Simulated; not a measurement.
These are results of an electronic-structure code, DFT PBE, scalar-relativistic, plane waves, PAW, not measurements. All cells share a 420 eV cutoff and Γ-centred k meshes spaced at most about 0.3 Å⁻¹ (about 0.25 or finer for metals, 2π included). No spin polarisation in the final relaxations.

Temperature and zero-point effects are left out. All come from trial cells, and lower structures may exist.

Question: Order these relaxed structures of Mg₄Se by energy, lowest first, with the energy over the lowest of them.
A.

```
CELL_PARAMETERS angstrom
-2.68695 2.68695 4.43616
2.68695 -2.68695 4.43616
2.68695 2.68695 -4.43616
ATOMIC_POSITIONS crystal
Mg 0.70579 0.70579 0.00000
Mg 0.50000 0.00000 0.50000
Mg 0.00000 0.50000 0.50000
Mg 0.29421 0.29421 0.00000
Se 0.00000 0.00000 0.00000
```

B.

```
CELL_PARAMETERS angstrom
5.10838 0.00000 0.00000
0.00000 5.10838 0.00000
0.00000 0.00000 5.10838
ATOMIC_POSITIONS crystal
Mg 0.28946 0.28946 0.28946
Mg 0.71054 0.71054 0.28946
Mg 0.28946 0.71054 0.71054
Mg 0.71054 0.28946 0.71054
Se 0.00000 0.00000 0.00000
```

C.

```
CELL_PARAMETERS angstrom
3.61872 0.00000 0.00000
-1.80936 3.13390 0.00000
0.00000 0.00000 10.73149
ATOMIC_POSITIONS crystal
Mg 0.33333 0.66667 0.84468
Mg 0.33333 0.66667 0.38596
Mg 0.66667 0.33333 0.15532
Mg 0.66667 0.33333 0.61404
Se 0.00000 0.00000 0.00000
```

D.

```
CELL_PARAMETERS angstrom
-1.92448 1.92448 8.13895
1.92448 -1.92448 8.13895
1.92448 1.92448 -8.13895
ATOMIC_POSITIONS crystal
Mg 0.40872 0.40872 0.00000
Mg 0.59128 0.59128 0.00000
Mg 0.75000 0.25000 0.50000
Mg 0.25000 0.75000 0.50000
Se 0.00000 0.00000 0.00000
```

Answer: C (0 meV/atom), B (127 meV/atom), A (197 meV/atom), D (266 meV/atom). Forms: C P-3m1; B P-43m; A I4/mmm; D I4/mmm. Counting Mg atoms around Se (those within 1.25 times the shortest such distance or 1.15 times the sum of covalent radii; the shortest distance is added where it is long for a bond): C has Se 6; B has Se 4; A has Se 6; D has Se 8 from 3.1 Å.

Cells relaxed within their symmetry can be saddle points. Some candidate types were left out of the draw beforehand, so a known form may be missing.

Timing: 4 of the runs behind this (PBE cell relaxation; inputs of 5 atoms) needed 57 s to 5.1 min of wall time each, on one thread of Arm Neoverse V2. Launch command: `dft run input.yaml --threads 1 --pin off --max-ram 2560MiB --backend cpu --events-out ev --progress --plain --runs-dir out`. The hosts were shared, so the times are rough. The program was a development build.
